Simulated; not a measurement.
Computed with DFT PBE, scalar-relativistic, plane waves, PAW. Settings: cutoff 420 eV, Γ-centred meshes spaced at most about 0.3 Å⁻¹, and about 0.25 Å⁻¹ or finer for metals (2π included), Gaussian smearing. No spin polarisation.

Energies over the elements count from the elements' standard structures at the same level (O₂ as a molecule), with no fitted energy shifts.

All energies are static (0 K, no zero-point motion). Only the structures computed here compete, so a lower one can exist. These runs have no spin–orbit coupling, which can matter for Hf. The cell is a metal run without spin; a magnetic state may lie lower.

A search for HfNb₂O₂ gave 6 distinct relaxed structures. Coordination counts O atoms around Hf and Nb (those within 1.25 times the shortest such distance or 1.15 times the sum of covalent radii). Cells relaxed within their symmetry can be saddle points.

Question: Which structure of HfNb₂O₂ came out lowest?

Answer: The one with space group P-3m1 (No. 164), reached from: ErAl2Si2 type (P-3m1). It has a = 3.274 Å, c = 7.198 Å, 13.4 Å³/atom, no gap on the mesh. Hf has 6 O at 2.18 Å and 6 Nb at 3.16 Å; around Nb lie 3 O at 2.38 Å, 3 Nb at 2.84 Å and 3 Hf at 3.16 Å; O has 3 Hf at 2.18 Å and 3 Nb at 2.38 Å. Its energy over the elements is −1.42 eV/atom. Whether it is stable depends on the other phases of the system, which aren't compared here. An observed structure of this formula, if there is one, may be missing.

```cif
data_structure
_symmetry_space_group_name_H-M 'P 1'
_symmetry_Int_Tables_number 1
_cell_length_a 3.2737
_cell_length_b 3.2737
_cell_length_c 7.1980
_cell_angle_alpha 90.000
_cell_angle_beta 90.000
_cell_angle_gamma 120.000
_cell_volume 66.81
loop_
_atom_site_label
_atom_site_type_symbol
_atom_site_fract_x
_atom_site_fract_y
_atom_site_fract_z
_atom_site_occupancy
Hf1 Hf 0.00000 0.00000 0.00000 1
Nb1 Nb 0.33333 0.66667 0.35237 1
Nb2 Nb 0.66667 0.33333 0.64763 1
O1 O 0.33333 0.66667 0.84808 1
O2 O 0.66667 0.33333 0.15191 1
```

Question: How much higher is the I4/mmm structure with 16.5 Å³/atom and coordination Hf 2, Nb 4 (reached from: BaNi2As2 type (I4/mmm))?

Answer: 0.37 eV/atom. It has no gap on its mesh.

Question: How much higher is the P6/mmm structure with 18.4 Å³/atom and coordination Hf 2, Nb 6 (reached from: random cell)?

Answer: 1.50 eV/atom. It has no gap on its mesh.

Some candidate types were left out of the draw beforehand, so a known form may be missing.
